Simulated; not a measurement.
## Zn4S3O (ordering on zincblende) by several functionals

All numbers come from an electronic-structure code. The calculation is spin-unpolarised, and the structure need not be a phase that has been made.

Structure: Zn4S3O, ordered on the zincblende lattice (P-43m) with 8 atoms a cell, at its r2SCAN minimum. It is cubic, P-43m (No. 215); a = 5.178 Å in the conventional setting, 17.35 Å³ an atom. O is surrounded by 4 Zn at 2.04 Å; Zn is surrounded by 1 O at 2.04 Å and 3 S at 2.32 Å; S is surrounded by 4 Zn at 2.32 Å.

```
O Zn S
1.0
     5.17781    0.00000    0.00000
     0.00000    5.17781    0.00000
     0.00000    0.00000    5.17781
O Zn S
1 4 3
Direct
  0.00000 0.00000 0.00000
  0.77237 0.77237 0.77237
  0.22763 0.22763 0.77237
  0.22763 0.77237 0.22763
  0.77237 0.22763 0.22763
  0.50000 0.50000 0.00000
  0.50000 0.00000 0.50000
  0.00000 0.50000 0.50000
```

Gaps on the r2SCAN cell, each the least over its mesh and the special points:
```
 level  k mesh  gap (eV)    kind  edges  least direct gap (eV)
   PBE   6×6×6      1.10  direct      Γ                   1.10
r2SCAN   6×6×6      1.54  direct      Γ                   1.54
 HSE06   4×4×4      2.29  direct      Γ                   2.29
  PBE0   4×4×4      2.96  direct      Γ                   2.96
```
PBE: smearing of 0.02 eV; the others have fixed occupations.
Wave cutoffs: 420 eV, 500 eV (r2SCAN).

HSE06 gives a direct gap of 2.29 eV at Γ.

r2SCAN covers 37 % of the step from PBE to HSE06. All these functionals give a gap of the same kind, direct.

r2SCAN (ground state on 4×4×4): The clamped-ion dielectric constant comes out as 5.39 in all directions. Born charges, averaged over directions: O -2.62, Zn +2.07, S -1.89 e. The program notes that the ground state's band table doesn't vouch for all the bands that the response reads.

The meshes of the hybrids are coarse, so their gaps aren't converged to the digits shown.

Timing: 7 timed runs behind this (inputs of 8 atoms) took 11 to 36 s of wall time each (median 25 s), on 2 threads of AMD EPYC 7R13 (Zen 3), plus one NVIDIA H100 GPU for 3 of the runs. Among them: PBE band structure, 11 s on 2 threads; r2SCAN single point, 11 s on 2 threads; r2SCAN relaxation, 20 s on 2 threads; PBE relaxation, 31 s on 2 threads; PBE0 single point, 34 s on one NVIDIA H100 GPU, with 2 threads; HSE06 single point, 36 s on one NVIDIA H100 GPU, with 2 threads. The times give a sense of scale, and aren't a controlled comparison. The hosts were shared with other jobs. The program was a development build.
